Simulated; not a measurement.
TlBiSe₂, ordered on the rocksalt lattice (R-3m) with 4 atoms a cell at its r2SCAN geometry, run at 4 levels of theory. The cell comes from a prototype generator: it can be a known phase or a hypothetical one. Spin polarisation is off.

The r2SCAN input:
```yaml
crystal:
  lattice:
    - [2.1391557912, 1.2350421719, 7.6053207916]
    - [-2.1391557912, 1.2350421719, 7.6053207916]
    - [0.0, -2.4700843438, 7.6053207916]
  atoms:
    - { symbol: Tl, position: [1.0, 0.0, 0.0] }
    - { symbol: Bi, position: [0.5, 0.5, 0.5] }
    - { symbol: Se, position: [0.2388350177, 0.2388350177, 0.2388350177] }
    - { symbol: Se, position: [0.7611649823, 0.7611649823, 0.7611649823] }
kpoints:
  mp_grid: { grid: [8, 8, 8] }
  band_path:
    path:
      - [0.0, 0.0, 0.0]
      - [0.5, 0.5, 0.5]
      - [0.8157525897, 0.1842474103, 0.5]
      - [0.5, -0.1842474103, 0.1842474103]
      - [0.5, 0.0, 0.0]
      - [0.3421237052, -0.3421237052, 0.0]
      - [0.6578762948, 0.0, 0.3421237052]
      - [0.5, 0.0, 0.5]
    npoints: 1
hamiltonian:
  xc: r2scan
scf:
  occupations: { method: fixed }
  n_extra_bands: 5
output:
  forces: true
  stress: true
  eigenvalues: true
  write_density: true
  write_potential: true
  elf: true
  volumetric_format: npy
```

Main results, then, where recorded, the levels near the gap in eV from the Fermi energy (columns number the bands from 0), one row a point of the path (Γ, T, H₂, H₀, L, S₀, S₂, F):
```
Crystal: 4 atoms, lattice volume = 120.557 Å³
Symmetry: 12 space group operations
Space group: R-3m (ITA 166)
```
```
Basis set: ecut = 500 eV, 3069 PW (Γ), FFT grids on a1−a2, a2, −a2+a3
k-points: 65 of 512
SCF converged after 7 iterations
Free energy (F): -34827.928115 eV
Fermi energy:    8.073603 eV
--- Forces (eV/Å), atoms counted from 1 ---
  atom   1  Tl      0.00000      0.00000      0.00000
  atom   2  Bi      0.00000      0.00000      0.00000
  atom   3  Se      0.00000      0.00000    -0.00461
  atom   4  Se      0.00000      0.00000      0.00461
--- Stress (GPa, compression-positive) ---
       -0.009556       0.000000       0.000000
        0.000000      -0.009556       0.000000
        0.000000       0.000000       0.029322
  P = ⅓ Tr σ = 0.0034 GPa (0.034 kbar)
```
```tsv
band_27	band_28	band_29	band_30	band_31	band_32
-1.438	-1.438	0.000	0.454	1.827	1.827
-1.529	-1.529	-0.717	1.415	2.080	2.080
-2.271	-1.565	-1.260	2.387	2.432	3.639
-2.271	-1.565	-1.260	2.387	2.432	3.639
-2.316	-2.032	-1.827	2.572	3.131	3.289
-2.250	-1.686	-0.940	1.807	2.948	3.372
-2.250	-1.686	-0.940	1.807	2.948	3.372
-1.565	-1.467	-0.286	0.669	1.810	2.317
```

With r2SCAN the gap is 0.45 eV and direct, at Γ.

Question: Another run on the same cell gave
```
Basis set: ecut = 420 eV, 2347 PW (Γ), FFT grids on a1−a3, a2−a3, a3
k-points: 32 of 216
hybrid outer 1: dexx = +1.509e-2 eV, tail = 8.90e-5 eV
hybrid outer 2: dexx = +8.255e-7 eV, tail = 3.16e-8 eV, Δε = 2.19e-3 eV, ΔF = 2.93e-3 eV/Å
hybrid SCF converged: 2 outer / 13 inner (+5 warm-up)
Free energy (F): -34790.762083 eV
Fermi energy:    7.965575 eV
--- Forces (eV/Å), atoms counted from 1 ---
  atom   1  Tl      0.00000      0.00000      0.00000
  atom   2  Bi      0.00000      0.00000      0.00000
  atom   3  Se      0.00000      0.00000    -0.10270
  atom   4  Se      0.00000      0.00000      0.10270
--- Stress (GPa, compression-positive) ---
       -0.286480       0.000000       0.000000
        0.000000      -0.286480       0.000000
        0.000000       0.000000      -0.277992
  P = ⅓ Tr σ = -0.2837 GPa (-2.837 kbar)
```
```tsv
band_27	band_28	band_29	band_30	band_31	band_32
-1.587	-1.587	0.000	0.580	2.082	2.082
-1.678	-1.678	-0.758	1.644	2.355	2.355
-2.486	-1.680	-1.384	2.620	2.691	3.996
-2.486	-1.680	-1.384	2.620	2.691	3.996
-2.457	-2.228	-2.001	2.839	3.427	3.623
-2.464	-1.817	-1.035	2.019	3.225	3.695
-2.464	-1.817	-1.035	2.019	3.225	3.695
-1.741	-1.620	-0.302	0.817	2.027	2.578
```
Which level of theory and mesh gave it?

Answer: It is HSE06, judged by the exchange loop and the size of the gap (a near hybrid could fit too), on 6×6×6; the blocks that differ from the first input, but for the band path:
```yaml
kpoints:
  mp_grid: { grid: [6, 6, 6] }
hamiltonian:
  xc: hse06
```
With HSE06 the gap is 0.58 eV and direct, at Γ. The mean stress, -0.3 GPa, is small, and the program warns that its thresholds are loose for a hybrid's stress.

DDH-PBE0. Against the first input these blocks differ (the band path and keys that only write files left aside):
```yaml
crystal:
  host: atoms
kpoints:
  mp_grid: { grid: [6, 6, 6] }
hamiltonian:
  xc:
    exchange: pbe
    correlation: pbe
    exx: { coeff: inverse_dielectric }
```

```
ε∞ on k-mesh 4×4×4 of a primitive cell: xx 19.1049, yy 19.1049, zz 18.3941; 3/Tr ε∞, of that cell with its empty space = 0.05299981182121357
Basis set: ecut = 420 eV, 2347 PW (Γ), FFT grids on a1−a2, a2, −a2+a3
k-points: 32 of 216
hybrid outer 1: dexx = +2.462e-4 eV, tail = 2.36e-7 eV
hybrid outer 2: dexx = +5.834e-10 eV, tail = 6.45e-9 eV, Δε = 9.19e-5 eV, ΔF = 3.70e-4 eV/Å
hybrid SCF converged: 2 outer / 10 inner (+5 warm-up)
Free energy (F): -34781.450360 eV
Fermi energy:    8.129599 eV
--- Forces (eV/Å), atoms counted from 1 ---
  atom   1  Tl      0.00000      0.00000      0.00000
  atom   2  Bi      0.00000      0.00000      0.00000
  atom   3  Se      0.00000      0.00000      0.04613
  atom   4  Se      0.00000      0.00000    -0.04613
--- Stress (GPa, compression-positive) ---
        0.750842       0.000000       0.000000
        0.000000       0.750842       0.000000
        0.000000       0.000000       0.600079
  P = ⅓ Tr σ = 0.7006 GPa (7.006 kbar)
```
```tsv
band_27	band_28	band_29	band_30	band_31	band_32
-1.375	-1.375	0.000	0.376	1.862	1.862
-1.469	-1.469	-0.749	1.448	2.126	2.126
-2.253	-1.538	-1.274	2.352	2.425	3.652
-2.253	-1.538	-1.274	2.352	2.425	3.652
-2.312	-2.066	-1.783	2.563	3.129	3.319
-2.226	-1.690	-0.917	1.768	2.925	3.382
-2.226	-1.690	-0.917	1.768	2.925	3.382
-1.513	-1.406	-0.291	0.603	1.801	2.324
```

With DDH-PBE0 the gap is 0.38 eV and direct, at Γ. With the atoms held, the mean pressure is +0.7 GPa (compression positive). The stress of a hybrid is loosely converged here.

PBE0. Against the first input these blocks differ (the band path and keys that only write files left aside):
```yaml
kpoints:
  mp_grid: { grid: [6, 6, 6] }
hamiltonian:
  xc: pbe0
```

```
Basis set: ecut = 420 eV, 2347 PW (Γ), FFT grids on a1−a3, a2−a3, a3
k-points: 32 of 216
hybrid outer 1: dexx = +2.417e-2 eV, tail = 1.13e-4 eV
hybrid outer 2: dexx = +2.171e-6 eV, tail = 5.32e-8 eV, Δε = 3.30e-3 eV, ΔF = 1.91e-3 eV/Å
hybrid SCF converged: 2 outer / 16 inner (+5 warm-up)
Free energy (F): -34784.508895 eV
Fermi energy:    7.706566 eV
--- Forces (eV/Å), atoms counted from 1 ---
  atom   1  Tl      0.00000      0.00000      0.00000
  atom   2  Bi      0.00000      0.00000      0.00000
  atom   3  Se      0.00000      0.00000    -0.11892
  atom   4  Se      0.00000      0.00000      0.11892
--- Stress (GPa, compression-positive) ---
       -0.296953       0.000000       0.000000
        0.000000      -0.296953       0.000000
        0.000000       0.000000      -0.225649
  P = ⅓ Tr σ = -0.2732 GPa (-2.732 kbar)
```
```tsv
band_27	band_28	band_29	band_30	band_31	band_32
-1.646	-1.646	0.000	1.091	2.648	2.648
-1.744	-1.744	-0.810	2.200	2.936	2.936
-2.594	-1.753	-1.462	3.204	3.272	4.628
-2.594	-1.753	-1.462	3.204	3.272	4.628
-2.558	-2.334	-2.087	3.439	4.033	4.240
-2.566	-1.904	-1.090	2.580	3.822	4.304
-2.566	-1.904	-1.090	2.580	3.822	4.304
-1.808	-1.687	-0.329	1.350	2.583	3.154
```

The PBE0 gap is direct at Γ: 1.09 eV. The mean stress, -0.3 GPa, is small, and the program warns that its thresholds are loose for a hybrid's stress.

The hybrids run on coarser meshes, which limits their stresses and small splittings of levels.

Totals of different functionals can't be compared.

Spin-orbit coupling is left out; in compounds of Pb, Bi, Tl or Hg it can lower a gap by up to about 1 eV, split its edges or invert the bands.

Time and hardware: 8 timed runs behind this (inputs of 4 atoms) took 6.7 s to 7.5 min of wall time each (median 1.7 min), on 4 threads of Arm Neoverse V1. Among them: PBE band structure, 6.7 s; r2SCAN single point, 14 s; r2SCAN relaxation, 25 s; PBE relaxation, 35 s; HSE06 single point, 5.2 min; PBE0 single point, 5.3 min. Launch command: `dft run input.yaml --threads 4 --pin off --max-ram 7372MiB --backend cpu --events-out ev --progress --plain --runs-dir out`. The times give a sense of scale, and aren't a controlled comparison. The machines were shared with other jobs. The program was a development build.
